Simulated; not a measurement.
Structure: AlGa3N4 as one 8-atom ordering (Pm) on the wurtzite lattice, at its r2SCAN minimum. The symmetry is Pm (No. 6, monoclinic); a = 5.139 Å, b = 3.163 Å, c = 5.477 Å, β = 90.0° in the conventional setting, 11.13 Å³ an atom. Al has 4 N at 1.89–1.90 Å; Ga has 4 N at 1.95–1.96 Å; Ga has 4 N at 1.94–1.96 Å; Ga has 4 N at 1.94–1.95 Å; N has 1 Al at 1.90 Å and 3 Ga at 1.94 Å; N has 4 Ga at 1.94–1.95 Å; N has 2 Al at 1.90 Å and 2 Ga at 1.96 Å; N has 1 Al at 1.89 Å and 3 Ga at 1.95 Å.

```cif
data_structure
_symmetry_space_group_name_H-M 'Pm'
_symmetry_Int_Tables_number 6
_cell_length_a 5.1388
_cell_length_b 3.1634
_cell_length_c 5.4771
_cell_angle_alpha 90.000
_cell_angle_beta 90.037
_cell_angle_gamma 90.000
_cell_volume 89.04
loop_
_atom_site_label
_atom_site_type_symbol
_atom_site_symmetry_multiplicity
_atom_site_Wyckoff_symbol
_atom_site_fract_x
_atom_site_fract_y
_atom_site_fract_z
_atom_site_occupancy
Al1 Al 1 a 0.00211 0.00000 0.66729 1
Ga1 Ga 1 b 0.00145 0.50000 0.16620 1
Ga2 Ga 1 b 0.50078 0.50000 0.83147 1
Ga3 Ga 1 a 0.50073 0.00000 0.33505 1
N1 N 1 a 0.63329 0.00000 0.66727 1
N2 N 1 b 0.62181 0.50000 0.16619 1
N3 N 1 b 0.11887 0.50000 0.82593 1
N4 N 1 a 0.12097 0.00000 0.34060 1
```

The questions ask for values computed with a PAW code on this geometry. Non-magnetic throughout. Whether this structure exists isn't addressed.

**Question.** Is there a gap with PBE, and of what kind?

**Answer.** The PBE gap is direct at Γ: 2.43 eV.

**Question.** How does the gap change from PBE to PBE+SOC (6×8×6)?

**Answer.** PBE+SOC gives a direct gap of 2.43 eV at Γ. The gap differs by 0.00 eV from PBE's.

**Question.** What does r2SCAN give for the gap (6×8×6 mesh)?

**Answer.** The r2SCAN gap is direct at Γ: 2.89 eV. The gap differs by +0.46 eV from PBE's.

**Question.** How strongly does the crystal screen a field with clamped ions (r2SCAN)?

**Answer.** The electronic dielectric tensor ε∞ is 5.16, 5.02 and 5.02 along x, y and z. Born charges, averaged over directions: Al +2.62, Ga +2.64 to +2.66, N -2.69 to -2.59 e. The program notes that the ground state's band table doesn't vouch for all the bands that the response reads.

**Question.** What do these levels agree on?

**Answer.** For gaps to 0.1 eV, spin-orbit coupling (up to 0.01 eV here) can be left out. Among these functionals the gap stays direct.

Only the levels marked +SOC include spin-orbit coupling.

Set aside, since their points miss a band edge that the other levels read or their mesh is too coarse: HSE06, PBE0.

Timing: 6 timed runs behind this (inputs of 8 atoms) needed 20 s to 2.6 min of wall time each (median 59 s), on 2 threads of AMD EPYC 7R13 (Zen 3), plus one NVIDIA H100 GPU for 2 of the runs. For example: PBE band structure, 20 s on 2 threads; r2SCAN single point, 27 s on 2 threads; r2SCAN relaxation, 52 s on 2 threads; PBE relaxation, 78 s on 2 threads. Each time covers all that its run computed. The hosts were shared, so the times are rough. The program was a development build.
